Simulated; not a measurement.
Theory: DFT PBE, scalar-relativistic, plane waves, PAW. Settings: cutoff 420 eV, Γ-centred meshes spaced at most about 0.3 Å⁻¹, and about 0.25 Å⁻¹ or finer for metals (2π included), Gaussian smearing. Cells run with spin keep no moment; the others have no spin polarisation.

All energies are static (0 K, no zero-point motion).

Two relaxed structures of Ti2GaS3:

A.

```
CELL_PARAMETERS angstrom
3.34976 0.00000 0.00000
-1.67488 2.90098 0.00000
0.00000 0.00000 10.62484
ATOMIC_POSITIONS crystal
Ti 0.66667 0.33333 0.65001
Ti 0.66667 0.33333 0.35000
Ga 0.00000 0.00000 0.00000
S 0.00000 0.00000 0.50000
S 0.33333 0.66667 0.21010
S 0.33333 0.66667 0.78990
```

B.

```
CELL_PARAMETERS angstrom
3.55674 0.00000 0.00000
-1.77837 3.08022 0.00000
0.00000 0.00000 9.65710
ATOMIC_POSITIONS crystal
Ti 0.33333 0.66667 0.36631
Ti 0.66667 0.33333 0.63369
Ga 0.00000 0.00000 0.00000
S 0.66667 0.33333 0.21254
S 0.33333 0.66667 0.78746
S 0.00000 0.00000 0.50000
```

Question: Which is lower in energy, and by how much?

Answer: A is lower, by 47 meV/atom. A has space group P-6m2 (No. 187), 17.2 Å³/atom and no gap on its mesh; B has Ti and Ga ordered on rock salt sites, space group P-3m1 (No. 164), 17.6 Å³/atom and no gap. Counting S atoms around Ga and Ti (those within 1.25 times the shortest such distance or 1.15 times the sum of covalent radii; the shortest distance is added where it is long for a bond), A has Ti 6, Ga 6 from 3.0 Å and B has Ti 6, Ga 6 from 2.9 Å. In A, around Ti lie 6 S at 2.44–2.51 Å; Ga is surrounded by 6 S at 2.95 Å and 6 Ga at 3.35 Å; around S on a site of symmetry -6m2 lie 6 Ti at 2.51 Å; 1 more site not described. In B, Ti is surrounded by 6 S at 2.43–2.53 Å; Ga has 6 S at 2.90 Å; around S on a site of symmetry 3m lie 3 Ti at 2.53 Å and 3 Ga at 2.90 Å; 1 more site not described. Both come from invented guesses. The lowest form computed isn't among them: it has Ti and Ga ordered on tungsten carbide sites, space group P-6m2 (No. 187), 17.3 Å³/atom and lies 11 meV/atom below the best shown.

In P-3m1 an odd number of electrons in the primitive cell allows no gap without spin; a larger cell or a magnetic state could open one. A magnetic state wasn't ruled out in cells without spin, among them P-3m1. Cells relaxed within their symmetry can be saddle points. Some types were kept out of the candidates beforehand, so the set may lack a known form.
